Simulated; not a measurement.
Notes on Bi2Au

```
Bi Au
1.0
    -0.05648    4.31447   -0.02465
     6.71680   -2.24190    0.11198
     1.20906    0.01567   -5.58741
Bi Au
4 2
Direct
  0.14609 0.36221 0.77659
  0.73550 0.67575 0.28551
  0.57490 0.09986 0.28878
  0.44451 0.89605 0.83530
  0.24588 0.42801 0.22193
  0.83772 0.55557 0.80200
```

Method: PBE, no spin polarisation; PAW, plane waves to 420 eV, 5×3×3 (shifted by 0.5, 0, 0 steps) mesh, fermi-dirac occupations (width 0.1 eV), atoms fixed.

- Formation energy: 0.65 eV an atom against the elements' usual phases (free molecules for gases, crystals otherwise, with no correction for O₂ or N₂), so at this geometry it isn't bound against them. Relaxing would lower it.
- Charges: Bader charges in e: Bi +0.15 to +0.56, Au -0.65. In the mean Bi gives up most and Au takes most.
- Contacts: Bi–Au at 2.22 Å: least valence density 1.05 e/Å³ and ELF 0.35 there. Bi–Bi at 3.15 Å: least valence density 0.24 e/Å³ and ELF 0.43 there. These are pseudo-fields; inside the PAW spheres they differ from the all-electron ones.
- At the Fermi level: It is a metal, with about 2.6 states/eV a cell as the mean within 0.25 eV of the Fermi level, mostly Bi p (79 %).

Origin: a known structure type with other elements, at an estimated volume, so it need not be a known compound. Caveats: the k mesh is coarse if the cell is a metal; atoms or cell far from equilibrium.

Time and hardware: the run behind this (6 atoms in its input) needed 95 s (wall time) on one thread (processor not recorded). The program was a development build.
